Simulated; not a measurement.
A WSe2 bilayer, stacking AB, relaxed with r2SCAN+rVV10: 5 runs, each a calculation of independent-particle optics. The sheet's in-plane cell has a = 3.300 Å, b = 3.300 Å (γ = 120.0°), and its outermost atoms lie 9.92 Å apart along the normal. W is surrounded by 6 Se at 2.53 Å; Se is surrounded by 3 W at 2.53 Å. No spin polarisation and no zero-point or thermal motion; the cell was built from a prototype and may be hypothetical.

```yaml
crystal:
  lattice:
    - [3.30034, 0.00000, 0.00000]
    - [-1.65017, 2.85818, 0.00000]
    - [0.00000, 0.00000, 44.81555]
  atoms:
    - { symbol: W, position: [0.33333, 0.66667, 0.23881] }
    - { symbol: Se, position: [0.66667, 0.33333, 0.27595] }
    - { symbol: Se, position: [0.66667, 0.33333, 0.20167] }
    - { symbol: W, position: [0.66667, 0.33333, 0.38598] }
    - { symbol: Se, position: [0.00000, 0.00000, 0.42311] }
    - { symbol: Se, position: [0.00000, 0.00000, 0.34882] }
```
Two periodic directions, a and b.

On meshes this coarse, single peaks can be features of the mesh. No local fields, no excitons; the zone sum runs over the cells of the mesh, and ε∞ includes the bands left out of the spectrum. Up to four peaks are listed, those above 15 % of the tallest and inside the complete range; the four can differ from row to row. Rows marked drawn have settings drawn at random (some not listed).

| functional | k mesh | broadening (eV) | scissors (eV) | range (eV) | settings | direct gap on the mesh before scissors (eV) | ε∞ xx | ε∞ yy | ε∞ zz | complete up to (eV) | tallest peaks of mean ε₂ (eV) |
| --- | --- | --- | --- | --- | --- | --- | --- | --- | --- | --- | --- |
| PBE | 6×6×1 | 0.1 | 0.00 | 0–13 | chosen | 1.53 | 5.26 | 5.26 | 3.45 | 13.0 | 2.85 3.35 3.85 4.20 |
| r2SCAN | 6×6×1 | 0.1 | 0.00 | 0–13 | chosen | 1.65 | 4.88 | 4.88 | 3.23 | 13.0 | 3.00 3.50 4.15 4.50 |
| PBE | 6×6×1 | 0.1 | 0.46 (to HSE06) | 0–13 | chosen | 1.53 | 4.77 | 4.77 | 3.27 | 13.0 | 3.30 3.80 4.30 4.70 |
| PBEsol | 6×6×1 | 0.4 | 0.30 | 0–6 | drawn | 1.53 | 5.19 | 5.19 | 3.40 | 6.0 | 3.60 |
| LDA | 6×6×1 | 0.25 | 0.30 | 2–10 | drawn | 1.52 | 5.03 | 5.03 | 3.38 | 10.0 | 3.10 4.10 4.45 6.50 |

A sheet's ε refers to the whole height of the cell: ε − 1 falls as one over that height, zz lacks the depolarisation, and means are over the plane.

The fundamental gap is indirect (1.45 eV with PBE on 6×6×1); the table holds the direct one. The two differ by only 0.09 eV.

No spin-orbit coupling is included; it can move band edges with weight on the heavy atoms by tenths of an eV.

Time and hardware: 5 timed runs behind this (inputs of 6 atoms) took 48 to 98 s of wall time each (median 57 s), on 4 threads of Intel Xeon Platinum 8259CL (Skylake/Cascade Lake). Launch command: `dft run input.yaml --threads 4 --pin off --max-ram 5529MiB --backend cpu --events-out ev --progress --plain --runs-dir out`. The hosts were shared, so the times are rough. The program was a development build.
